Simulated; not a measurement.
All numbers below come from DFT PBE, scalar-relativistic, plane waves, PAW. Cutoff 420 eV, Γ-centred meshes of about 0.25 Å⁻¹ or finer for metals and 0.3 Å⁻¹ for insulators (2π included), Gaussian smearing. Collinear spin where magnetic atoms keep a moment.

These are static total energies at zero pressure.

Two relaxed structures of CoSi₃:

A. (ferromagnetic moments up to 0.4 μB)

```
Co Si
1.0
     4.72964    0.00000    0.00000
    -2.36482    4.09599    0.00000
     0.00000    0.00000    5.82376
Co Si
2 6
Direct
  0.66667 0.33333 0.15387
  0.33333 0.66667 0.65387
  0.16732 0.33464 0.99204
  0.16732 0.83268 0.99204
  0.66536 0.83268 0.99204
  0.33464 0.16732 0.49204
  0.83268 0.16732 0.49204
  0.83268 0.66536 0.49204
```

B. (no moments)

```
Co Si
1.0
    -4.01578    4.01578    4.01578
     4.01578   -4.01578    4.01578
     4.01578    4.01578   -4.01578
Co Si
4 12
Direct
  0.00000 0.50000 0.00000
  0.50000 0.00000 0.00000
  0.00000 0.00000 0.50000
  0.50000 0.50000 0.50000
  0.31674 0.47024 0.15350
  0.68326 0.83676 0.15350
  0.47024 0.15350 0.31674
  0.83676 0.15350 0.68326
  0.31674 0.16324 0.84650
  0.52976 0.84650 0.68326
  0.84650 0.68326 0.52976
  0.68326 0.52976 0.84650
  0.84650 0.31674 0.16324
  0.15350 0.68326 0.83676
  0.16324 0.84650 0.31674
  0.15350 0.31674 0.47024
```

Task: Which would you expect to be lower, and how large is the difference?

Result: B is lower, by 50 meV/atom. A has space group P6_3mc (No. 186), 14.1 Å³/atom and no gap on its mesh; B has space group Im-3 (No. 204), 16.2 Å³/atom and no gap. Counting Si atoms around Co (those within 1.25 times the shortest such distance or 1.15 times the sum of covalent radii, 1.27 where that leaves under three), A has Co 9 and B has Co 6. A holds Si–Si nets (shortest 2.36 Å); B holds Si–Si pairs (shortest 2.47 Å). Their magnetic states differ too. The lower one is the more open, so pressure narrows the difference. Even the lower one lies +0.13 eV/atom against the reference forms of the elements (uncorrected), so neither is stable at this level. In A, around Co lie 3 Si at 2.39 Å and 6 Si at 2.55 Å; Si is surrounded by 4 Si at 2.36–2.37 Å, 1 Co at 2.39 Å and 2 Co at 2.55 Å. In B, around Co lie 6 Si at 2.22 Å; Si has 2 Co at 2.22 Å and 1 Si at 2.47 Å. Both come from trial cells of a structure search, whose lowest cell (C222_1, 13.7 Å³/atom) lies 272 meV/atom below the lower of the two.

Another magnetic order may lie lower. Trial moments fell under 0.15 μB along the way in Im-3; another start might hold them. Cells relaxed within their symmetry can be saddle points. Some types were kept out of the candidates beforehand, so the set may lack a known form.

Run times: 4 of the runs behind this (PBE cell relaxation; inputs of 8 to 16 atoms) needed 91 s to 4.5 min of wall time each, on one thread of AMD EPYC 7R43 (Zen 3). Launch command: `dft run input.yaml --threads 1 --pin off --max-ram 2560MiB --backend cpu --events-out ev --progress --plain --runs-dir out`. The hosts were shared, and the program was a development build.
